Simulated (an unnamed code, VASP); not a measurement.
S: VASP beside the unnamed code

```
S
1.0
     5.66565    0.00000    0.00000
    -2.83282    4.90659    0.00000
     0.00000    0.00000    3.47329
S
3
Direct
  0.00000 0.00000 0.00000
  0.33333 0.66667 0.50000
  0.66667 0.33333 0.50000
```

Alike in both runs: task relaxation of cell and atoms; functional PBEsol; k mesh 6 × 6 × 6; occupations gaussian, width 0.1 eV; no spin polarisation.

|  | VASP | unnamed code |
| --- | --- | --- |
| version | VASP 6.6.1 | unnamed code |
| potentials or method | VASP PAW PBE potentials, release 64 (S) | scalar-relativistic, plane waves, PAW |
| plane-wave cutoff (eV) | 600 | 420 |
| valence electrons in the cell | 18 | 18 |

The unnamed code gave:

| Property | Result |
| --- | --- |
| gap on the k mesh at the Fermi level, each at its own relaxed structure (eV) | none |
| relaxed volume (Å³/atom) | 21.88 |
| relaxed cell length with the largest relative difference (Å) | 5.996 |
| energy change over the relaxation (meV/atom) | -1860 |

Question: Estimate VASP's values.

Answer: gap on the k mesh at the Fermi level, each at its own relaxed structure (eV): none; relaxed volume (Å³/atom): 21.99; relaxed cell length with the largest relative difference (Å): 6.010; energy change over the relaxation (meV/atom): -1859.

A gap of «none» marks a metal or a gap that the smearing closes.

Caveats: the volume moved by over 15 % (VASP); the PAW data sets were made with another functional, which shifts forces and pressure a little (VASP).

How long it took:

- unnamed code: 5.2 s of wall time on 4 threads (processor not recorded), started by `dft run input.yaml --threads 4 --pin off --max-ram 8192MiB --backend cpu --events-out ev --progress --plain --runs-dir out`.

Each run was timed once on a host shared with other jobs, which can slow it. The unnamed code's time covers its whole relaxation, of 17 steps. The unnamed code was a development build.
